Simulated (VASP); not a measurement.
**VASP 6.6.1 run: AgBr**

INCAR

```
LCHARG = .FALSE.
GGA = PE
LWAVE = .FALSE.
NELM = 120
NSW = 0
ENCUT = 520
SIGMA = 0.2
NBANDS = 16
ISMEAR = -4
EDIFF = 1E-7
LREAL = .FALSE.
IBRION = -1
PREC = Accurate
LASPH = .TRUE.
ISIF = 2
```

KPOINTS

```
KPOINTS created by Atomic Simulation Environment
0
Gamma
8 8 8
0 0 0
```

POSCAR

```
Ag Br
 1.0000000000000000
    -0.0000000000000000    2.8927333558758450    2.8927333558758450
     2.8927333558758450   -0.0000000000000000    2.8927333558758450
     2.8927333558758450    2.8927333558758450    0.0000000000000000
 Ag  Br
   1   1
Cartesian
 -0.0000000000000000 -0.0000000000000000 -0.0000000000000000
  2.8927333558758446  2.8927333558758446  2.8927333558758446
```

The recommended PBE PAW datasets give the neutral cell 18 valence electrons.

Command

```
mpirun -np 1 vasp_std
```

OSZICAR

```
N       E                     dE             d eps       ncg     rms          rms(c)
DAV:   1     0.972179360639E+02    0.97218E+02   -0.83268E+03   936   0.996E+02
DAV:   2    -0.159071985800E+01   -0.98809E+02   -0.91871E+02  1208   0.213E+02
DAV:   3    -0.509498978034E+01   -0.35043E+01   -0.34985E+01  1072   0.417E+01
DAV:   4    -0.511382058037E+01   -0.18831E-01   -0.18830E-01  1192   0.335E+00
DAV:   5    -0.511399869638E+01   -0.17812E-03   -0.17812E-03  1136   0.314E-01    0.561E+00
DAV:   6    -0.499941652303E+01    0.11458E+00   -0.17864E-01  1128   0.598E+00    0.369E+00
DAV:   7    -0.499516734744E+01    0.42492E-02   -0.61226E-02  1016   0.163E+00    0.152E+00
DAV:   8    -0.499522552869E+01   -0.58181E-04   -0.41059E-03  1096   0.642E-01    0.258E-01
DAV:   9    -0.499526198191E+01   -0.36453E-04   -0.49599E-04  1104   0.238E-01    0.339E-02
DAV:  10    -0.499528476674E+01   -0.22785E-04   -0.37412E-05  1160   0.804E-02    0.201E-02
DAV:  11    -0.499529142110E+01   -0.66544E-05   -0.13755E-05  1056   0.295E-02    0.635E-03
DAV:  12    -0.499529120412E+01    0.21698E-06   -0.10658E-06  1112   0.929E-03    0.219E-03
DAV:  13    -0.499529114482E+01    0.59302E-07   -0.17276E-07  1032   0.342E-03
   1 F= -.49952911E+01 E0= -.49952911E+01  d E =0.000000E+00
```

Standard output (part)

```
POSCAR found type information on POSCAR AgBr
 POSCAR found :  2 types and       2 ions
 LDA part: xc-table for (Slater+PW92), standard interpolation
 POSCAR, INCAR and KPOINTS ok, starting setup
 WAVECAR not read
 entering main loop
```

From OUTCAR

```
k-points           NKPTS =     29   k-points in BZ     NKDIM =     29   number of bands    NBANDS=     16

   NELECT =      18.0000    total number of electrons

   dimension x,y,z NGX =    30 NGY =   30 NGZ =   30
   dimension x,y,z NGXF=    60 NGYF=   60 NGZF=   60

  energy-cutoff  :      520.00
  volume of cell :       48.41
      direct lattice vectors                 reciprocal lattice vectors
     0.000000000  2.892733356  2.892733356    -0.172846902  0.172846902  0.172846902
     2.892733356  0.000000000  2.892733356     0.172846902 -0.172846902  0.172846902
     2.892733356  2.892733356  0.000000000     0.172846902  0.172846902 -0.172846902

 k-points in reciprocal lattice and weights: KPOINTS created by Atomic Simulation Env
   0.00000000  0.00000000  0.00000000       0.002
   0.12500000  0.00000000  0.00000000       0.016
   0.25000000  0.00000000  0.00000000       0.016
   0.37500000  0.00000000  0.00000000       0.016
   0.50000000  0.00000000  0.00000000       0.008
   0.12500000  0.12500000  0.00000000       0.012
   0.25000000  0.12500000  0.00000000       0.047
   0.37500000  0.12500000  0.00000000       0.047
   ...

 E-fermi :   3.4076

 k-point     1 :       0.0000    0.0000    0.0000
  band No.  band energies     occupation
      1     -11.5960      2.00000
      2       0.6364      2.00000
      3       0.6364      2.00000
      4       0.6365      2.00000
      5       0.6365      2.00000
      6       0.6365      2.00000
      7       1.4852      2.00000
      8       1.4852      2.00000
      9       1.4852      2.00000
     10       4.0128      0.00000
     11      13.2551      0.00000
     12      13.2551      0.00000
     13      13.2551      0.00000
     14      14.5314      0.00000
     15      15.0274      0.00000
     16      15.0274      0.00000

 k-point     2 :       0.1250    0.0000    0.0000
  band No.  band energies     occupation
      1     -11.5393      2.00000
      2       0.2541      2.00000
      3       0.2541      2.00000
      4       0.3019      2.00000
      5       0.6770      2.00000
      6       0.6770      2.00000
      7       1.1385      2.00000
      8       1.9329      2.00000
      9       1.9329      2.00000
     10       4.8436      0.00000
     11      11.9281      0.00000
     12      12.8757      0.00000
     13      12.8757      0.00000
     14      14.2345      0.00000
     15      14.2345      0.00000
     16      14.6216      0.00000

 k-point     3 :       0.2500    0.0000    0.0000
  band No.  band energies     occupation
      1     -11.3966      2.00000
      2      -0.6651      2.00000
      3      -0.2430      2.00000
      4      -0.2430      2.00000
      5       0.7773      2.00000
      6       0.7773      2.00000
      7       1.1017      2.00000
      8       2.6004      2.00000
      9       2.6004      2.00000
     10       6.1876      0.00000
     11      10.4916      0.00000
     12      11.5734      0.00000
     13      11.5734      0.00000
     14      14.4428      0.00000
     15      14.6797      0.00000
     16      14.6797      0.00000

 ...

  Total        0.3459754      0.3459754      0.3459754     -0.0000000      0.0000000     -0.0000000
  in kB       11.4498698     11.4498698     11.4498698     -0.0000000      0.0000000     -0.0000000
  external PRESSURE =      11.4498698 kB  Pullay stress =       0.0000000 kB

 POSITION                                       TOTAL-FORCE (eV/Angst)
 -----------------------------------------------------------------------------------
      0.00000      0.00000      0.00000         0.000000      0.000000      0.000000
      2.89273      2.89273      2.89273         0.000000      0.000000     -0.000000
 -----------------------------------------------------------------------------------
    total drift:                               -0.000000      0.000000      0.000000

  FREE ENERGIE OF THE ION-ELECTRON SYSTEM (eV)
  ---------------------------------------------------
  free  energy   TOTEN  =        -4.9952911448 eV

  energy  without entropy=       -4.9952911448  energy(sigma->0) =       -4.99529114
```

It converged. Results: gap between bands v and c on the k mesh 0.68 eV; least direct gap on the k mesh 2.53 eV; pressure 1.1 GPa. Band v is the last that the valence electrons fill when counted band by band, and c is the next.

On sound settings PBE gives a gap of 0.68 eV on its mesh and a pressure of 1.1 GPa for the intended cell.

The run took about 9.6 s on one core of a shared host (Intel Xeon 6975P-C) and held 0.18 GiB at most.
